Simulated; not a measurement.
# C: stacking energies as a chain of layer couplings

All numbers below come from an electronic-structure code, DFT PBEsol, scalar-relativistic, plane waves, PAW.

Cutoff 420 eV, Γ-centred meshes of like density (12×12×4 for the 6-atom cell), Gaussian smearing of 0.02 eV, energies at zero smearing and 0 K, each start's symmetry kept, no spin polarisation.

Close-packed stackings of C (double layers of a tetrahedral net) were relaxed in cell and atoms. Energies are per layer, over the stacking AB. Give each step between layers a spin, σ = +1 for A→B, B→C, C→A and −1 for the reverse, and write the energy per layer as E = E₀ − J₁⟨σᵢσᵢ₊₁⟩ − J₂⟨σᵢσᵢ₊₂⟩.

```csv
stacking,⟨σᵢσᵢ₊₁⟩,⟨σᵢσᵢ₊₂⟩,E − E(AB) (meV/layer)
AB,-1,1,0
ABC,1,1,-47.6
ABCBCB,-0.333,-0.333,-20.2
ABABACAC,-0.5,0,-15.0
ABABACBC,0,0,-27.2
ABACACABAB,-0.6,0.2,-12.0
```

Q: Fit J₁ and J₂, and predict the energy of ABABACAB.

A: Over AB the model reads ΔE = −J₁(⟨σᵢσᵢ₊₁⟩ + 1) − J₂(⟨σᵢσᵢ₊₂⟩ − 1). Least squares on the 5 rows under AB gives J₁ = 23.82 and J₂ = -3.21 meV, with a residual of 0.12 meV rms. For ABABACAB the averages are -0.5 and 0, so ΔE = -15.1 meV a layer; the calculation gives -15.1. The two couplings carry this family well.

Q: Which of AB, ABC, ABAC and ABCACB does the model put lowest, and what do isolated faults cost in ABC stacking?

A: Over AB the four lie at 0, −2J₁, −J₁ + 2J₂ and (4/3)(J₂ − J₁): AB 0.0, ABC -47.6, ABAC -30.2, ABCACB -36.0 meV a layer, so ABC is lowest. A fault turns some spins; counting the pairs that change sign and dividing by the area of a layer's cell, (√3/2)a² = 5.43 Å² with the cells' mean a = 2.505 Å (1 meV/Å² = 16.02 mJ/m²): intrinsic stacking fault 4(J₁ + J₂) = 82.4 meV, 243 mJ/m²; extrinsic fault 4(J₁ + 2J₂) = 69.6 meV, 205 mJ/m²; twin boundary 2(J₁ + 2J₂) = 34.8 meV, 103 mJ/m². These are model values: no fault cell was computed here.

The stacking energy is governed mainly by whether adjacent steps continue or reverse. Cubic ABC stacking, which is diamond, lies 47.6 meV per layer below hexagonal AB, or lonsdaleite. In diamond all bonds are staggered, whereas each reversal makes the bonds between double layers eclipsed, bringing bond pairs and third neighbours closer together. The resulting repulsion probably accounts for most of the positive J₁.

The small negative J₂ favours opposite second-neighbour steps, so all four mixed stackings computed fall below a straight interpolation between AB and ABC. It is too weak to make an intermediate polytype the ground state, unlike in silicon carbide, where competing couplings of similar size support many polytypes. The same term makes the extrinsic fault cheaper than the intrinsic one in the model, because its two reversals are further apart. The ordering applies only among tetrahedral stackings and says nothing about their stability against graphite.

Run times: 7 timed runs behind this (PBEsol cell relaxation; inputs of 4 to 20 atoms) needed 5.6 s to 4.5 min of wall time each (median 2.7 min), on one thread of Intel Xeon 6975P-C (Granite Rapids) or Intel Xeon at 2.5 GHz (Skylake/Cascade Lake). Launch command: `dft run input.yaml --threads 1 --pin off --max-ram 2560MiB --backend cpu --events-out ev --progress --plain --runs-dir out`. The hosts were shared with other jobs. The program was a development build.
